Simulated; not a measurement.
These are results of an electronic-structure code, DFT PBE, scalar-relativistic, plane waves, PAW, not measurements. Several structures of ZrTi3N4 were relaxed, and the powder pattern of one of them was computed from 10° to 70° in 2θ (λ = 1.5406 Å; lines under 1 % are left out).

Cu Kα1 powder pattern (kinematic, no thermal factors).
2θ (°) (relative intensity): 16.96 (5), 25.55 (3), 34.30 (18), 34.40 (9), 35.49 (7), 38.59 (100), 43.34 (3), 49.37 (32), 56.40 (3), 61.62 (21), 62.33 (1), 64.29 (19), 64.42 (1), 67.82 (1)

**Question.** Which structure gives it?
A. Space group P-6m2 (No. 187), hexagonal, a = 3.008 Å, c = 10.449 Å. Zr is surrounded by 6 N at 2.24 Å, 6 Zr at 3.01 Å and 6 Ti at 3.20 Å; Ti on a site of symmetry 3m is surrounded by 6 N at 2.15 Å, 9 Ti at 3.01–3.08 Å and 3 Zr at 3.20 Å; N on its first site has 3 Ti at 2.15 Å, 3 Zr at 2.24 Å and 1 N at 2.54 Å; 2 more sites not described.
B. Space group P4/mmm (No. 123), tetragonal, a = 3.085 Å, c = 8.689 Å. Around Zr lie 6 N at 2.18–2.24 Å, 4 Zr at 3.08 Å and 8 Ti at 3.16 Å; Ti on a site of symmetry 4/mmm has 6 N at 2.10–2.18 Å; N on a site of symmetry 4mm has 5 Ti at 2.10–2.18 Å and 1 Zr at 2.24 Å; 3 more sites not described.
C. Space group Pm-3m (No. 221), cubic, a = 4.356 Å. Around Zr lie 6 N at 2.18 Å and 12 Ti at 3.08 Å; Ti has 6 N at 2.18 Å, 4 Zr at 3.08 Å and 8 Ti at 3.08 Å; around N on a site of symmetry 4/mmm lie 2 Zr at 2.18 Å and 4 Ti at 2.18 Å; 1 more site not described.

**Answer.** A. Its strongest line, at 2θ = 38.59°, has d = λ/(2 sin θ) = 2.331 Å and is the (1 0 2) reflection of the conventional P-6m2 cell with a = 3.008 Å, c = 10.449 Å. The others have their strongest lines at 35.7° (B); 41.4° (C).

The cells needn't be stable.
